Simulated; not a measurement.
**LaGe, relaxed**

Aim: in LaGe, a borrowed structure type, volume estimated, relax cell and atoms, then read levels, charges and fields where it ends.

Program: an electronic-structure code. Level of theory: DFT, r2SCAN, no spin polarisation, plane waves, PAW. These are calculated values, not measurements.

## Step 1: The system as given

Cell: a = 4.342 Å, b = 5.063 Å, c = 6.396 Å, α = 113.62°, β = 88.65°, γ = 87.63°. First neighbours, in Å: Ge1: 2 Ge at 2.60 to 2.75; Ge2: 2 Ge at 2.60 to 2.75; La3: 7 Ge at 3.36 to 3.59, 3 La at 3.83 to 4.03; La4: 7 Ge at 3.30 to 3.51.

As a file:

```
Ge La
1.0
    -4.33971   -0.08955    0.09357
    -0.10513   -5.06154   -0.01436
    -0.07660    2.54766    5.86593
Ge La
2 2
Cartesian
  -3.2891 -0.1207 0.8493
  -1.2470 -2.5916 5.0916
  -3.3308 -0.0309 4.2859
  -1.1152 -2.6589 1.5959
```

The first density is read from a saved solution for the starting cell.

## Step 2: The walk to rest

input.yaml

```yaml
crystal:
  lattice:
    - [-4.33970916, -0.08955437, 0.09356516]
    - [-0.1051296, -5.0615377, -0.01436202]
    - [-0.07659512, 2.54765807, 5.86593365]
  atoms:
    - { symbol: Ge, position: [0.753691, 0.07742, 0.132948] }
    - { symbol: Ge, position: [0.249189, 0.943656, 0.866329] }
    - { symbol: La, position: [0.746203, 0.355112, 0.719602] }
    - { symbol: La, position: [0.236306, 0.656984, 0.269908] }
kpoints:
  mp_grid: { grid: [4, 4, 3], shift: [0.0, 0.5, 0.5] }
magnetization:
  spin_polarized: false
scf:
  occupations: { method: fermi_dirac }
  lower_state_search: "off"
hamiltonian:
  pseudopotentials: { kind: paw }
  xc: r2scan
basis:
  ecutwfc: 500
  fft_grid_basis: typed
relax:
  max_steps: 40
  cell: { p_target: 0.0 }
output:
  forces: true
  stress: true
  eigenvalues: true
  bader: true
  populations: true
  elf: true
  write_potential: true
  volumetric_format: npy
  dos:
    e_range: [-12, 8]
    de: 0.05
    projected: { site_lists: { Ge: [Ge], La: [La] } }
checkpoint:
  read: saved_state
```

Launch:

```console
dft run input.yaml --threads 2 --pin off --max-ram 2560MiB --backend cpu --events-out ev --progress --plain --runs-dir out
```

Standard output, cut to the lines that bear on the results:

```text
Warning: RAYON_NUM_THREADS=2 ignored (pool sized by the plan → 2); use --threads N
La: projections on atomic orbitals take those of the free atom [Kr 4d10] 4f0 5s2 5p6 5d1 6s2, of charge +0.00 (hamiltonian.pseudopotentials.projection_atoms); the dataset's partial waves leave at most 1.9e-5 of an orbital's norm unspanned inside its sphere
[...]
Pseudopotentials: kind: paw
Pseudopotential: Ge, paw, valence charge 14, recommended cutoff 500 eV (meta_gga), Ge.paw
Pseudopotential: La, paw, valence charge 11, recommended cutoff 500 eV (meta_gga), La.paw
Functional definition: r2SCAN
[...]
Crystal: 4 atoms, lattice volume = 128.573 Å³
Basis set: ecut = 500 eV, 3267 PW (Γ), exchange–correlation on 128×160×192 points (64 copies of the dense FFT grid, shifted against one another)
Bands: 30, of which v1, the nominal top of the filled ones, is band 25 counted from 1 (24 counted from 0)
Symmetry: 1 space group operations
Space group: P1 (ITA 1), of the structure as read, at distance tolerance 5.0e-5 Å
k-points: 24 of 48 (time reversal used)
[...]
SCF iter   1: F=-21138.121044 eV  HF=-21138.118591 eV  |F-HF|=2.45e-3  |Δ(HF+E_count)|=         —  Δρ=6.16e-4  dr2=4.49e-4  dr2_τ=2.49e-4  ethr=8.22e-7  ⟨swp⟩=4.3  Hψ=5395  notcnv=0
[...]
relax step   1: F+E_penalty+E_count = -21138.12139171 eV  Δ(F+E_penalty+E_count) = +0.000e0 eV  max|allowed force component| = 6.194e-1 eV/Å  Δτ_max = 0.0000 Å  P = -7.520 GPa  Ω = 128.573 Å³  (6 SCF iters, dr2 threshold 1.00e-7 eV, accepted)
[...]
relax step   3: F+E_penalty+E_count = -21138.91239983 eV  Δ(F+E_penalty+E_count) = -1.854e-1 eV  max|allowed force component| = 9.496e-2 eV/Å  Δτ_max = 0.0799 Å  P = +0.747 GPa  Ω = 107.550 Å³  energy of the carried Pulay correction = +4.366e-3 eV  (8 SCF iters, dr2 threshold 4.00e-7 eV, accepted)
[...]
relax step   4: F+E_penalty+E_count = -21138.91983063 eV  Δ(F+E_penalty+E_count) = -7.431e-3 eV  max|allowed force component| = 2.462e-2 eV/Å  Δτ_max = 0.0226 Å  P = -0.098 GPa  Ω = 108.991 Å³  energy of the carried Pulay correction = +4.042e-3 eV  (6 SCF iters, dr2 threshold 4.00e-7 eV, accepted)
[...]
```

## Step 3: More of the same log

The log, continued, cut to the lines that bear on the results:

```text
SCF iter   1: F=-21138.920463 eV  HF=-21138.918785 eV  |F-HF|=1.68e-3  |Δ(HF+E_count)|=         —  Δρ=5.37e-4  dr2=3.86e-4  dr2_τ=5.94e-4  ethr=8.52e-7  ⟨swp⟩=2.8  Hψ=5003  notcnv=0
[...]
relax step   5: F+E_penalty+E_count = -21138.92068750 eV  Δ(F+E_penalty+E_count) = -8.569e-4 eV  max|allowed force component| = 1.554e-2 eV/Å  Δτ_max = 0.0079 Å  P = -0.008 GPa  Ω = 108.840 Å³  energy of the carried Pulay correction = +4.076e-3 eV  (6 SCF iters, dr2 threshold 3.51e-7 eV, accepted)
[...]
relax step   6: F+E_penalty+E_count = -21138.92077030 eV  Δ(F+E_penalty+E_count) = -8.280e-5 eV  max|allowed force component| = 4.060e-3 eV/Å  Δτ_max = 0.0034 Å  P = +0.005 GPa  Ω = 108.800 Å³  energy of the carried Pulay correction = +4.085e-3 eV  (6 SCF iters, dr2 threshold 1.51e-8 eV, accepted)
[...]
    - [-4.166952580547865, 0.0026000506589413867, -0.0001531414681623655]
    - [-0.0027208160234173566, -4.605003489939941, 0.007548390787552374]
    - [-1.865716265828099e-5, 2.2930010117818935, 5.666225009966665]
  atoms:
    - { symbol: Ge, position: [0.7463716686547719, 0.0861337333415439, 0.1517398129302084] }
    - { symbol: Ge, position: [0.24629964212939126, 0.9304327997939377, 0.8426426580618546] }
    - { symbol: La, position: [0.7464906412825721, 0.37189827332330844, 0.7216612461659057] }
    - { symbol: La, position: [0.24622704793326491, 0.6447071935412102, 0.27274328284203164] }
--- Löwdin populations: 4 sites ---
  site symbol       q [e]
     0     Ge     14.2846
     1     Ge     14.2845
     2     La     10.6782
     3     La     10.6782
  spilling = 0.001491 (of n_electrons = 50.000000)
--- Bader charges: 4 sites ---
  site symbol  charge [e]  shift [e]
     0     Ge     -1.2812     0.0000
     1     Ge     -1.2812     0.0000
     2     La      1.2812     0.0000
     3     La      1.2812     0.0000
  estimated error of the sums over rays = 4.9e-4 e
```

It took 4.7 min on 2 threads of Arm Neoverse N1, shared host; peak memory 0.72 GiB.

Relaxation path:

```tsv
step	energy from step 1 (eV/cell)	largest force component (eV/Å)	pressure (GPa)	volume (Å³)
1	0.0000	0.6194	-7.52	128.57
2	-0.6056	0.4404	-3.95	116.47
3	-0.7910	0.0950	0.75	107.55
4	-0.7984	0.0246	-0.10	108.99
5	-0.7993	0.0155	-0.01	108.84
6	-0.7994	0.0041	0.01	108.80
7	-0.7962	0.0040	-0.01	108.80
```

Step 1 is the start. Step 7 repeats the geometry before on a plane-wave basis chosen anew for that cell, so the energy can jump there without any move; the table keeps such jumps.

| input's cell | before | after | change |
| --- | --- | --- | --- |
| a (Å) | 4.342 | 4.167 | -4.0 % |
| b (Å) | 5.063 | 4.605 | -9.0 % |
| c (Å) | 6.396 | 6.113 | -4.4 % |
| α (°) | 113.62 | 111.94 | -1.68° |
| β (°) | 88.65 | 89.99 | +1.34° |
| γ (°) | 87.63 | 90.00 | +2.37° |
| volume (Å³/atom) | 32.14 | 27.20 | -15.4 % |

The atom that moved most is Ge2, by 0.14 Å, apart from the change of the cell.

## Step 4: Total and projected density of states

Counts of states in windows (eV from the Fermi level; tetrahedra), total and projected:

```tsv
from	to	total	Ge s	Ge p	La s	La d	La f
-4.0	-3.5	0.11	0.00	0.06	0.02	0.02	0.00
-3.5	-3.0	1.24	0.03	0.75	0.17	0.25	0.01
-3.0	-2.5	1.75	0.03	1.09	0.14	0.42	0.03
-2.5	-2.0	1.24	0.02	0.73	0.06	0.37	0.03
-2.0	-1.5	2.34	0.03	1.36	0.06	0.74	0.07
-1.5	-1.0	1.30	0.01	0.59	0.02	0.58	0.05
-1.0	-0.5	0.06	0.00	0.01	0.00	0.04	0.00
-0.5	0.0	1.95	0.04	0.39	0.05	1.31	0.07
0.0	0.5	1.59	0.03	0.27	0.04	1.06	0.13
0.5	1.0	0.68	0.03	0.11	0.02	0.39	0.12
```

The bands computed are complete only to about 1.6 eV above the Fermi level.

## Step 5: Atomic charges

Gathered by element (positive charge: electrons given up): Löwdin charges also hold the electrons that the projection spills.

```tsv
element	atoms	Bader charge (e)	Bader volume (Å³)	Löwdin charge (e)
Ge	2	-1.28	28.9	-0.28
La	2	+1.28	25.5	+0.32
```

## Step 6: Real-space fields

Maps in the plane spanned by b and c at height 0.246 along a (axes of the input's cell), one cell: b runs left to right (14 points from zero), c bottom to top (19 points), 112° apart. Near the nuclei they are pseudo-fields.

Valence density. Ten steps from '0' (0.06 e/Å³) to '9' (56.80 e/Å³), finer at the low end (step k begins (100^(k/10) - 1)/99 of the way up):
```
32100000000012
63100000000147
72100000001279
41000000001367
10000000001232
00000000000111
00000000000000
00000000000000
00000000000000
00000000001100
00000000122210
00000001222220
00000012222220
00000012222210
00000022222200
00000012222100
00000011211000
00000000000000
11000000000001
```

ELF. Ten even steps from '0' (0.00) to '9' (0.86):
```
23477422357642
02587533687410
03687434786301
15785224785300
57863124786423
78741124787555
76421124677777
43332233443334
12344421111111
01455310146641
11454213899984
11442139987996
11331189601895
01210399102993
11110498438950
12210399999610
33310279985112
44441124421244
33464211113654
```

Atoms within 0.2 Å of the plane, in fractions of b and c: Ge at (0.93, 0.84), La at (0.64, 0.27).

Scans along the contacts give these minima of the density:

```tsv
contact	length (Å)	minimum at (fraction)	density (e/Å³)	ELF
Ge1–Ge2	2.722	0.50	0.312	0.60
Ge2–La3	3.175	0.50	0.174	0.18
```

```
fraction  Ge1–Ge2  Ge2–La3
     0.2     3.19     1.72
     0.3    0.685    0.461
     0.4    0.372    0.241
     0.5    0.312    0.174
     0.6    0.371    0.302
     0.7    0.685    0.925
     0.8     3.19     1.64
```

(Smooth valence density in e/Å³ at fractions of each contact.)

## Step 7: What came out

```
                                                 quantity                                                                       value
                                                    moves                                                                           5
                                            energy gained                                                              199.8 meV/atom
                                             largest move                                                                0.14 Å (Ge2)
                     space group (0.01 Å), before / after                                                                 P1 / P2_1/m
                                                     cell  a = 4.167 Å, b = 4.605 Å, c = 6.113 Å, α = 111.94°, β = 89.99°, γ = 90.00°
                                                   volume                                                     27.20 Å³/atom (-15.4 %)
                                      pressure at the end                                                                   -0.01 GPa
           formation energy (elements from separate runs)                                                               -0.93 eV/atom
                                                character                                                                       metal
density of states, mean within 0.25 eV of the Fermi level                                                         3.7 per eV per cell
                                            Bader charges                                                        Ge -1.28, La +1.28 e
```

What this shows: The volume shrank by 15.4 %, and the largest move of an atom is 0.14 Å apart from the change of the cell; the energy fell by 199.8 meV per atom. Within 0.01 Å the space group went from P1 to P2_1/m. Bands cross the Fermi level: a metal; within 0.25 eV of the Fermi level the density of states averages 3.7 per eV per cell, mostly La d (67 %) and Ge p (19 %). By Bader's partition La gives up most (+1.28 e) and Ge takes most (-1.28 e). Against the elements' reference phases (Ge diamond, La dhcp; separate runs with the same functional) the formation energy is -0.93 eV per atom, which says nothing yet of rival compounds.

Caveats: the k mesh is coarse for a cell without a gap.
